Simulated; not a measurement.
The elements of this relaxed trial crystal are hidden behind letters.

```
lattice vectors (Å)
  -1.9691    1.9691    9.8309
   1.9691   -1.9691    9.8309
   1.9691    1.9691   -9.8309
fractional positions
X 0.3635 0.3635 0.0000
X 0.6365 0.6365 0.0000
X 0.0000 0.0000 0.0000
Z 0.6977 0.1977 0.5000
Z 0.8023 0.3023 0.5000
Z 0.0676 0.5676 0.5000
Z 0.4324 0.9324 0.5000
```

Computed with DFT PBE, scalar-relativistic, plane waves, PAW. Settings of the last relaxation (7-atom cell): 420 eV, 10×10×10 k points, Gaussian smearing of 0.02 eV, no spin polarisation.

| Item | Value |
| --- | --- |
| Space group | I-4m2 (No. 119) |
| Conventional cell | a = 3.938 Å, c = 19.662 Å |
| Volume per atom | 21.78 Å³ |
| Density | 3.53 g/cm³ |
| Formation energy | −0.553 eV/atom |
| Gap on the 10×10×10 mesh of the 7-atom cell | 0.68 eV |

Energies are uncorrected and count from the elements' standard states at the same level.

**Question.** X is a d-block element of period 4 and Z is a p-block element of period 3. Which elements are they?

**Answer.** X = Zn, Z = S, so the formula is Zn3S4. Density times volume gives a mean mass of 3.53 × 21.78/1.6605 = 46.3 u per atom, and this set has 46.3 u. Among the elements that the hints allow, noble gases aside, only these give it. Around Zn on a site of symmetry 2mm lie 4 S at 2.31–2.39 Å; around Zn on a site of symmetry -4m2 lie 4 S at 2.38 Å; around S on its first site lie 1 S at 2.06 Å and 2 Zn at 2.31 Å; 1 more site not described.

Kohn–Sham gaps at this level usually fall short of measured ones. A later test with randomly moved atoms led to a structure 30 meV/atom lower, so this end is a saddle point or a shallow minimum. Another cell of the same search, in C2, lies 30 meV/atom lower, so this cell isn't the stable form at this level.

Timing: 3 of the runs behind this (PBE cell relaxation; inputs of 7 atoms) took 81 s to 4.7 min of wall time each, on one thread of Arm Neoverse V1. Launch command: `dft run input.yaml --threads 1 --pin off --max-ram 2560MiB --backend cpu --events-out ev --progress --plain --runs-dir out`. The hosts were shared, and the program was a development build.
